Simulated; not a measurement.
This trial cell of AlGaN₂ was written down by chemical analogy (I-42d, No. 122). Its size is a guess.

```cif
data_structure
_symmetry_space_group_name_H-M 'P 1'
_symmetry_Int_Tables_number 1
_cell_length_a 5.5567
_cell_length_b 5.5567
_cell_length_c 5.5567
_cell_angle_alpha 131.734
_cell_angle_beta 131.734
_cell_angle_gamma 70.650
_cell_volume 93.60
loop_
_atom_site_label
_atom_site_type_symbol
_atom_site_fract_x
_atom_site_fract_y
_atom_site_fract_z
_atom_site_occupancy
Al1 Al 0.00000 0.00000 0.00000 1
Al2 Al 0.75000 0.25000 0.50000 1
Ga1 Ga 0.25000 0.75000 0.50000 1
Ga2 Ga 0.50000 0.50000 0.00000 1
N1 N 0.37500 0.88500 0.01000 1
N2 N 0.87500 0.36500 0.99000 1
N3 N 0.63500 0.62500 0.51000 1
N4 N 0.11500 0.12500 0.49000 1
```

Level of theory: DFT PBE, scalar-relativistic, plane waves, PAW. Cutoff 420 eV, Gaussian smearing, Γ-centred meshes. Cell and atoms relax first on a coarse mesh, the cell is then made exact in the group found at 0.06 to 0.08 Å, and last on a converged mesh; the steps can't lower the symmetry of their start. No spin polarisation.

A guess keeps its type if space group and coordination stay and the shape of the cell changes little (axis ratios within about 15 %, angles within 6°); the volume may change.

Question: Does this structure survive the relaxation?

Answer: It keeps its type. The symmetry stays I-42d (No. 122). The end has the chalcopyrite type. The volume per atom shrinks by 4.3 %, from 11.7 to 11.2 Å³. The shortest distance goes from 1.94 Å (Al–N) to 1.90 Å (Al–N). The ratio c/a of the conventional cell changes by a factor of 1.00. Counting neighbours within 15 % of an atom's shortest distance, the start has Al 4, Ga 4, N 4 and the end Al 4, Ga 4, N 4.

The zero of energy is the elements' standard structures at the same level (N₂ as a molecule); no fitted shifts are applied.

Question: At what energy does it end?

Answer: −0.892 eV/atom. A negative formation energy is needed for stability but isn't enough: competing phases decide.

The last run used an 8×8×8 mesh for its 8-atom cell and Gaussian smearing of 0.02 eV. Symmetry constrained the relaxation, so the result can be a saddle point.

Of two of the runs behind this (PBE cell relaxation; inputs of 8 atoms), the shorter took 30 s of wall time and the longer 85 s, on one thread of Intel Xeon at 2.5 GHz (Skylake/Cascade Lake). Launch command: `dft run input.yaml --threads 1 --pin off --max-ram 2560MiB --backend cpu --events-out ev --progress --plain --runs-dir out`. The hosts were shared, and the program was a development build.
